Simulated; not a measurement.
Level of theory: DFT PBE, scalar-relativistic, plane waves, PAW. All cells share a 420 eV cutoff and Γ-centred k meshes spaced at most about 0.3 Å⁻¹ (about 0.25 or finer for metals, 2π included). No spin polarisation.

Temperature and zero-point effects are left out.

Question: Order these relaxed structures of ZnSi3N by energy, lowest first, with the energy over the lowest of them.
A.

```xyz
5
Lattice="4.0806 0.0000 0.0000 0.0000 4.0806 0.0000 0.0000 0.0000 4.0806" Properties=species:S:1:pos:R:3 pbc="T T T"
Zn    0.0000    0.0000    0.0000
Si    0.0000    2.0403    2.0403
Si    2.0403    2.0403    0.0000
Si    2.0403    0.0000    2.0403
N     2.0403    2.0403    2.0403
```

B.

```xyz
5
Lattice="3.0976 1.7884 2.4750 -3.0976 1.7884 2.4750 0.0000 -3.5768 2.4750" Properties=species:S:1:pos:R:3 pbc="T T T"
Zn    0.0000    0.0000    3.7126
Si   -2.2190    0.2666    2.4750
Si    0.8786   -2.0550    2.4750
Si    1.3404    1.7884    2.4750
N     0.0000    0.0000    0.0000
```

C.

```xyz
5
Lattice="3.9285 0.0000 0.0000 0.0000 3.9285 0.0000 0.0000 0.0000 5.6770" Properties=species:S:1:pos:R:3 pbc="T T T"
Zn    0.0000    0.0000    0.5546
Si    0.0000    0.0000    2.9476
Si    1.9643    0.0000    4.3706
Si    0.0000    1.9643    4.3706
N     1.9643    1.9643    4.4698
```

D.

```xyz
5
Lattice="3.3361 1.9261 1.8822 -3.3361 1.9261 1.8822 0.0000 -3.8522 1.8822" Properties=species:S:1:pos:R:3 pbc="T T T"
Zn    0.0000    0.0000    0.2155
Si   -1.4929   -0.8619    2.7325
Si    0.0000    1.7239    2.7325
Si    1.4929   -0.8619    2.7325
N     0.0000    0.0000    2.1743
```

E.

```xyz
5
Lattice="2.5618 -5.1020 0.0000 2.5618 5.1020 0.0000 0.0000 0.0000 3.2645" Properties=species:S:1:pos:R:3 pbc="T T T"
Zn    0.0000    0.0000    0.0000
Si    2.5618   -2.6920    0.0000
Si    2.5618    2.6920    0.0000
Si    2.5618    0.0000    0.0000
N     2.5618    0.0000    1.6322
```

Answer: D (0 meV/atom), B (57 meV/atom), C (304 meV/atom), E (442 meV/atom), A (507 meV/atom). Forms: D R3m; B R32; C P4mm; E Cmmm; A antiperovskite type, Pm-3m. Counting Si or Zn atoms around N (for each partner element, those within 1.25 times its shortest distance or 1.15 times the sum of covalent radii, where it is the nearest in units of that sum or under 1.3): D has N 4; B has N 3; C has N 4; E has N 2; A has N 6. B holds Si–Si chains (shortest 2.53 Å); C holds Si–Si nets (shortest 2.43 Å) (bonds between like non-metal atoms; other contacts aren't counted). All come from invented guesses. Even the lowest of the cells shown lies +0.20 eV/atom against the elements.

Cells relaxed within their symmetry can be saddle points. Some types were kept out of the candidates beforehand, so the set may lack a known form.
